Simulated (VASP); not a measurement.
# From an unnamed-code input to VASP: InGaP₂ (ordered alloy on zincblende lattice)

Unnamed-code input

```yaml
crystal:
  lattice:
    - [2.0074136446, 1.1589808081, 6.5849268878]
    - [-2.0074136446, 1.1589808081, 6.5849268878]
    - [0.0, -2.3179616161, 6.5849268878]
  atoms:
    - { symbol: Ga, position: [0.999778477, -0.000221523, -0.000221523] }
    - { symbol: In, position: [0.4994194881, 0.4994194881, 0.4994194881] }
    - { symbol: P, position: [0.3701244852, 0.3701244852, 0.3701244852] }
    - { symbol: P, position: [0.8806775496, 0.8806775496, 0.8806775496] }
kpoints:
  mp_grid: { grid: [8, 8, 8] }
  band_path:
    path:
      - [0.0, 0.0, 0.0]
      - [0.5, 0.0, 0.0]
      - [0.5, 0.1873185335, -0.1873185335]
      - [0.8126814665, 0.5, 0.1873185335]
      - [0.5, 0.5, 0.5]
      - [0.3436592667, 0.0, -0.3436592667]
      - [0.6563407333, 0.3436592667, 0.0]
      - [0.5, 0.5, 0.0]
      - [0.6563407333, 0.6563407333, 0.1873185335]
    npoints: 1
hamiltonian:
  xc: lda
scf:
  occupations: { method: fixed }
  n_extra_bands: 5
output:
  forces: true
  stress: true
  eigenvalues: true
```

Question: Which VASP files do the same job?

Answer: 

INCAR

```
LREAL = .FALSE.
GGA = CA
LCHARG = .FALSE.
IBRION = -1
LWAVE = .FALSE.
PREC = Accurate
NSW = 0
EDIFF = 1E-7
ISMEAR = 0
ENCUT = 520
ISIF = 2
SIGMA = 0.01
NELM = 120
LASPH = .TRUE.
NBANDS = 26
```

KPOINTS

```
KPOINTS created by Atomic Simulation Environment
0
Gamma
8 8 8
0 0 0
```

KPOINTS_OPT

```
special points
9
Reciprocal
0.0000000000 0.0000000000 0.0000000000 1
0.5000000000 0.0000000000 0.0000000000 1
0.5000000000 0.1873185335 -0.1873185335 1
0.8126814665 0.5000000000 0.1873185335 1
0.5000000000 0.5000000000 0.5000000000 1
0.3436592667 0.0000000000 -0.3436592667 1
0.6563407333 0.3436592667 0.0000000000 1
0.5000000000 0.5000000000 0.0000000000 1
0.6563407333 0.6563407333 0.1873185335 1
```

POSCAR

```
Ga In P
 1.0000000000000000
     2.0074136445642394    1.1589808080806085    6.5849268878179386
    -2.0074136445642394    1.1589808080806085    6.5849268878179386
    -0.0000000000000000   -2.3179616161116661    6.5849268878266596
 Ga  In  P
   1   1   2
Cartesian
  2.0074136445642394  1.1589808080805972  6.5805507504555827
 -0.0000000000000000  0.0000000000247470  9.8659224462479997
 -0.0000000000000000  0.0000000000183400  7.3117280237332682
 -0.0000000000000000  0.0000000000436388 17.3975918284405182
```

VASP ran with the recommended LDA PAW datasets (36 valence electrons in the cell). Other inputs would serve too.

```csv
,unnamed code,VASP
gap between bands v and c,0.49 eV,0.51 eV
least direct gap,0.49 eV,0.51 eV
pressure,-2.7 GPa,-2.7 GPa
largest force,0.05 eV/Å,0.05 eV/Å
```

Each program uses its own PAW datasets. VASP's cell holds 36 valence electrons and the unnamed code's 36. LDA means the Perdew–Zunger form with relativistic exchange in VASP and the Perdew–Wang form in the unnamed code. The unnamed code's stress includes a Pulay correction; VASP's doesn't.

The LDA single point behind this (4 atoms in its input) took 3.8 min (wall time) on one MPI rank of Intel Xeon 6975P-C. Command: `mpirun -np 1 vasp_std`. The host was shared, so the time is rough.
